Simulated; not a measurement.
# GaP: a short molecular-dynamics run

Aim: set GaP (an element-swapped structure, 4 atoms, not relaxed) in motion for 30 steps of 1.5 fs under a Langevin thermostat at 300 K, and see how temperature, energy and positions respond.

Program: an electronic-structure code. Level of theory: DFT LDA, plane waves, PAW, scalar-relativistic, no spin polarisation. These are calculated values, not measurements.

## (1) The structure to begin with

The cell holds 4 atoms (Ga2P2): a = 3.555 Å, b = 3.555 Å, c = 5.775 Å, α = 90.00°, β = 90.00°, γ = 60.00°.

Structure file:

```
CELL_PARAMETERS angstrom
1.77752 3.07876 0.00000
-1.77752 3.07876 0.00000
0.00000 0.00000 5.77528
ATOMIC_POSITIONS crystal
Ga 0.33333 0.33333 0.00000
Ga 0.66667 0.66667 0.50000
P 0.33333 0.33333 0.38500
P 0.66667 0.66667 0.88500
```

## (2) Dynamics

File input.yaml:

```yaml
crystal:
  lattice:
    - [1.77752453, 3.07876281, 0.0]
    - [-1.77752453, 3.07876281, 0.0]
    - [0.0, 0.0, 5.775278]
  atoms:
    - { symbol: Ga, position: [0.33333333, 0.33333333, 0.0] }
    - { symbol: Ga, position: [0.66666667, 0.66666667, 0.5] }
    - { symbol: P, position: [0.33333333, 0.33333333, 0.385] }
    - { symbol: P, position: [0.66666667, 0.66666667, 0.885] }
kpoints:
  mp_grid: { grid: [5, 5, 3] }
magnetization:
  spin_polarized: false
scf:
  occupations: { method: cold, width: 0.15 }
hamiltonian:
  pseudopotentials: { kind: paw }
  xc: lda
basis:
  ecutwfc: 420
md:
  timestep: 1.5
  n_steps: 30
  ensemble: nvt_langevin
  temperature: 300.0
  initial_velocities: maxwell_boltzmann
  seed: 485081
```

Command:

```sh
$ dft run input.yaml --threads 2 --pin off --max-ram 2560MiB --backend cpu --events-out ev --progress --plain --runs-dir out
```

What does the calculation give? Wanted: temperature, first and last step; temperature, second half; potential energy, second half; mean square displacement, second half.

As calculated:

| quantity | value |
| --- | --- |
| length | 30 steps of 1.5 fs |
| temperature, first and last step | 225 and 300 K |
| temperature, second half | mean 284 K, from 134 to 390 K |
| potential energy, second half | +13 meV/atom from the start |
| mean square displacement, second half | P 0.007, Ga 0.002 Å² |

**Reading.** Against a set 300 K the second half averages 284 K, going from 137 to 300 K over that half. The farthest move is 0.10 Å, against a mean nearest distance of 2.2 Å at the start: no atom has changed site so far. 45 fs on 4 atoms is far too short and small for converged averages.

Timing: the run behind this (4 atoms in its input) took 44 s on 2 threads of Intel Xeon Platinum 8488C (Sapphire Rapids). The host was shared with other jobs. The program was a development build.
